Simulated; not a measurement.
Ru₂C₃: from a trial structure to a relaxed crystal

The calculation used DFT PBE, scalar-relativistic, plane waves, PAW. Cutoff 420 eV, Γ-centred k mesh, Gaussian smearing, no spin polarisation in the final step.

The start puts Ru₂C₃ on the sites of a reported Mg3P2 cell (Pn-3m, No. 224), with Ru in place of P, C in place of Mg, at a guessed volume.

```
CELL_PARAMETERS angstrom
4.81476 0.00000 0.00000
0.00000 4.81476 0.00000
0.00000 0.00000 4.81476
ATOMIC_POSITIONS crystal
Ru 0.25000 0.25000 0.25000
Ru 0.25000 0.75000 0.75000
Ru 0.75000 0.75000 0.25000
Ru 0.75000 0.25000 0.75000
C 0.00000 0.50000 0.50000
C 0.00000 0.50000 0.00000
C 0.50000 0.00000 0.50000
C 0.00000 0.00000 0.50000
C 0.50000 0.00000 0.00000
C 0.50000 0.50000 0.00000
```

Cell and atoms relax at zero pressure; the relaxation can't lower the symmetry of the start.

Energies over the elements count from the elements' standard structures at the same level, with no empirical corrections.

(1) Which crystal results?

(2) What are its volume, energy, density and gap?

Results:

(1) It keeps Pn-3m (No. 224). Conventional cell: a = 4.795 Å. Around Ru lie 6 C at 2.08 Å; C has 4 Ru at 2.08 Å and 4 C at 2.40 Å.

```cif
data_structure
_symmetry_space_group_name_H-M 'Pn-3m:1'
_symmetry_Int_Tables_number 224
_cell_length_a 4.7949
_cell_length_b 4.7949
_cell_length_c 4.7949
_cell_angle_alpha 90.000
_cell_angle_beta 90.000
_cell_angle_gamma 90.000
_cell_volume 110.24
loop_
_atom_site_label
_atom_site_type_symbol
_atom_site_symmetry_multiplicity
_atom_site_Wyckoff_symbol
_atom_site_fract_x
_atom_site_fract_y
_atom_site_fract_z
_atom_site_occupancy
Ru1 Ru 4 b 0.25000 0.25000 0.25000 1
C1 C 6 d 0.00000 0.50000 0.50000 1
```

(2) The volume per atom is 11.02 Å³ and the density is 7.18 g/cm³. The energy over the elements is 1.59 eV/atom and the gap on the 8×8×8 mesh is 0 eV (a metal).

The final run used a 8×8×8 mesh on its 10-atom cell and 0.10 eV smearing. For metals, differences of a few meV/atom aren't resolved. A structure relaxed within its symmetry needn't be a true minimum.

Cost: 2 runs of about 0.53 core-minutes in all, on Intel Xeon 6975P-C (Granite Rapids) (shared hosts).